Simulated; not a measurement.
Free-standing sheet of LuTeCl, relaxed with PBE+D3(BJ):

```
CELL_PARAMETERS angstrom
3.94932 0.00000 0.00000
-1.97466 3.42021 0.00000
0.00000 0.00000 32.00000
ATOMIC_POSITIONS crystal
Lu 0.00000 0.00000 0.49894
Te 0.33333 0.66667 0.55554
Cl 0.33333 0.66667 0.44551
```

All runs: unnamed code, plane waves and PAW. First level: PBE+D3(BJ), scalar-relativistic. Cutoff 420 eV; k points 9×9×1 on the computed 3-atom cell (Γ-centred); Gaussian smearing, width 0.02 eV; no spin polarisation. The sheet is isolated along c (Coulomb cut-off).

```json
{
  "Band gap on the sampled k points": "1.03 eV",
  "Least direct gap": "1.52 eV",
  "Ionisation potential from the Kohn-Sham band edge": "5.64 eV (top face), 4.93 eV (bottom face)",
  "Electron affinity from the Kohn-Sham band edge": "4.61 eV (top face), 3.90 eV (bottom face)"
}
```

Task: What does PBE+D3(BJ) with spin-orbit coupling give at the same atoms (9×9×1 mesh, 420 eV)?

Result: Band gap on the sampled k points 0.86 eV; least direct gap 1.47 eV; ionisation potential from the Kohn-Sham band edge 5.46 eV (top face), 4.77 eV (bottom face); electron affinity from the Kohn-Sham band edge 4.59 eV (top face), 3.91 eV (bottom face).

The sheet is a generated trial structure of the 1H type, which may not exist.

Spin-orbit coupling narrows the gap by 0.17 eV: against the vacuum the valence top moves by +0.19 eV and the conduction bottom by +0.02 eV.

Wall time of the runs with 3 atoms in the input: PBE+D3(BJ) single point, 43 s; PBE+D3(BJ) single point with spin-orbit coupling, 2.3 min. They ran on 2 threads of Arm Neoverse V2. Launch command: `dft run input.yaml --threads 2 --pin off --max-ram 5632MiB --backend cpu --events-out ev --progress --plain --runs-dir out`. This isn't a like-for-like benchmark. The hosts were shared, and the program was a development build.
